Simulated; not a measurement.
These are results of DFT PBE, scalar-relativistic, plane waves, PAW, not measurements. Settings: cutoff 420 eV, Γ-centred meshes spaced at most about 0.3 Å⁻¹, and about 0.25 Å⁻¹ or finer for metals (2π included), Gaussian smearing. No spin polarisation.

The zero of energy is the elements' standard structures at the same level; no fitted shifts are applied.

These are static total energies at zero pressure. Larger cells and other orderings weren't all tried, so the list isn't exhaustive. Weakly bound directions are ill-defined at this level, which has no dispersion term. The reference forms of As and Se are held partly by dispersion forces, which this level lacks.

A search for As2Se gave 10 distinct relaxed structures, 1 of them from databases. Coordination counts Se atoms around As (those within 1.25 times the shortest such distance or 1.15 times the sum of covalent radii). Cells relaxed within their symmetry can be saddle points.

Task: What is the best candidate for As2Se?

Result: The one with space group P-3m1 (No. 164), reached from: a cell proposed by chemical analogy. It has a = 3.786 Å, c = 17.473 Å, 24.1 Å³/atom, no gap on the mesh. As on its first site is surrounded by 3 As at 2.55 Å; around As on its second site lie 3 As at 2.55 Å; around As on its third site lie 3 Se at 2.63 Å and 3 Se at 2.81 Å; around Se on a site of symmetry 3m lie 3 As at 2.63 Å; 1 more site not described. Its energy over the elements is −0.06 eV/atom. A negative formation energy is needed for stability but isn't enough: competing phases decide. It is an invented cell; the lowest one relaxed from a database has space group I4_1/amd (No. 141) and lies 134 meV/atom higher.

```cif
data_structure
_symmetry_space_group_name_H-M 'P-3m1'
_symmetry_Int_Tables_number 164
_cell_length_a 3.7857
_cell_length_b 3.7857
_cell_length_c 17.4734
_cell_angle_alpha 90.000
_cell_angle_beta 90.000
_cell_angle_gamma 120.000
_cell_volume 216.87
loop_
_atom_site_label
_atom_site_type_symbol
_atom_site_symmetry_multiplicity
_atom_site_Wyckoff_symbol
_atom_site_fract_x
_atom_site_fract_y
_atom_site_fract_z
_atom_site_occupancy
As1 As 2 c 0.00000 0.00000 0.64217 1
As2 As 2 d 0.66667 0.33333 0.56685 1
As3 As 2 d 0.66667 0.33333 0.89890 1
Se1 Se 2 d 0.33333 0.66667 0.81468 1
Se2 Se 1 a 0.00000 0.00000 0.00000 1
```

Task: How much higher is the Pmmn structure with 30.2 Å³/atom and coordination As 1 (reached from: a cell proposed by chemical analogy)?

Result: 37 meV/atom. It has no gap on its mesh. It holds As–As chains (shortest 2.54 Å).

Task: How much higher is the P-4m2 structure with 23.1 Å³/atom and coordination As 2 (reached from: AgI2 type (P-4m2))?

Result: 0.34 eV/atom. It has no gap on its mesh.

Some types were kept out of the candidates beforehand, so the set may lack a known form.
